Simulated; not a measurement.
Notes on LaSi2Os2

```
Si Os La
1.0
     0.04228    4.21949    0.03420
     4.34660    0.04228    0.01573
     2.17577    2.09032   -5.01629
Si Os La
2 2 1
Cartesian
  2.3210 1.9976 -1.3482
  4.1755 4.1661 -3.7204
  2.2319 4.1423 -2.4985
  4.6699 2.1169 -2.3859
  2.6127 6.0856 -4.9459
```

Level: r2SCAN, collinear spin; 500 eV; 5×5×4 (shifted by 0.5, 0, 0 steps) mesh; fermi-dirac occupations (width 0.0346 eV); the program, fixed geometry.

The state carries no moments; the state need not be the lowest.

- At the Fermi level: It is a metal, with about 3.2 states/eV a cell as the mean within 0.25 eV of the Fermi level, mostly Os d (52 %), La d (20 %) and Si p (14 %).
- Forces: The largest is on Si2: 4.21 eV/Å, components (3.71, -0.68, 1.89). It makes 120° with the line to a nearest neighbour, Os3 at 2.30 Å.
- Formation energy: -0.45 eV an atom against the elements' usual phases (free molecules for gases, crystals otherwise, with no correction for O₂ or N₂), so it is bound against them; other compounds may still compete. Relaxing would lower it.
- Stress: The pressure is -1.2 GPa (compression positive), so with the atoms held at these fractions the cell would first shrink; the forces are large, so a full relaxation may end otherwise. The principal stresses -5.9, -1.6, 3.8 GPa differ, so its shape would change too.

Origin: a cell with some sites substituted, so it need not be a known compound. Caveats: the k mesh is coarse if the cell is a metal; atoms or cell far from equilibrium; f levels without a U or exact exchange are poorly placed.

Timing: the run behind this (5 atoms in its input) took 2.4 min of wall time on one thread (processor not recorded). The program was a development build.
